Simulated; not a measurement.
Recipe of this trial structure of ScCN: packed cyanide-bridged chains (P-1, No. 2). Lengths were set from tabulated atomic sizes, so they are only a guess.

```xyz
6
Lattice="3.6604 0.0000 0.0000 1.6736 4.0240 0.0000 0.3545 1.4956 8.3361" Properties=species:S:1:pos:R:3 pbc="T T T"
Sc    0.0000    0.0000    0.0000
Sc    2.0074    0.7478    4.1680
C     3.8878    2.7427    6.7495
C     1.8007    2.7769    1.5865
N     3.8143    3.4643    5.8315
N     1.8742    2.0553    2.5046
```

Computed with DFT PBE, scalar-relativistic, plane waves, PAW. Cutoff 420 eV, Gaussian smearing, Γ-centred meshes. Cell and atoms relax first on a coarse mesh and then on a finer one. In between, the cell is made exact in the group found at 0.06 Å. In metals the finer mesh still leaves noise of several meV/atom or more. The steps can't lower the symmetry of their start. No spin polarisation in the relaxation; trial moments died out in a coarse test.

A guess keeps its type if space group and coordination stay and the shape of the cell changes little (axis ratios within about 15 %, angles within 6°); the volume may change.

Question: Does this structure survive the relaxation?

Answer: It doesn't keep its type. The symmetry stays P-1 (No. 2). The volume per atom shrinks by 44.4 %, from 20.5 to 11.4 Å³. The shortest distance goes from 1.17 Å (C–N) to 1.28 Å (C–N). Counting neighbours within 15 % of an atom's shortest distance, the start has C 1, N 1, Sc 2 and the end C 1, N 1, Sc 6/8. In detail, at the end Sc on its first site has 4 N at 2.29–2.42 Å and 4 C at 2.32–2.43 Å; around C lie 1 N at 1.28 Å and 4 Sc at 2.32–2.43 Å; N is surrounded by 1 C at 1.28 Å and 4 Sc at 2.17–2.50 Å; 1 more site not described.

Space group P-1 (No. 2). a = 3.544 Å, b = 3.748 Å, c = 5.690 Å, α = 76.46°, β = 73.92°, γ = 72.20°
| atom | site | symmetry | x | y | z |
| --- | --- | --- | --- | --- | --- |
| Sc | 1a | -1 | 0.0000 | 0.0000 | 0.0000 |
| Sc | 1h | -1 | 0.5000 | 0.5000 | 0.5000 |
| C | 2i | 1 | 0.8457 | 0.6073 | 0.7740 |
| N | 2i | 1 | 0.6174 | 0.9415 | 0.7246 |

The last run used a 12×10×8 mesh (in the run's order of axes) for its 6-atom cell and Gaussian smearing of 0.10 eV. Symmetry constrained the relaxation, so the result can be a saddle point.

In counts of neighbours, a slash parts the counts of unlike sites.

Wall times with 6 atoms in the input, where recorded: PBE single point (3 runs), 4.8 to 24 s each; PBE cell relaxation (3 runs), 26 s to 5.5 min each. They ran on one thread of Intel Xeon Platinum 8375C (Ice Lake). Launch command: `dft run input.yaml --threads 1 --pin off --max-ram 2560MiB --backend cpu --events-out ev --progress --plain --runs-dir out`. The times give a sense of scale, and aren't a controlled comparison. The hosts were shared, so the times are rough. The program was a development build.
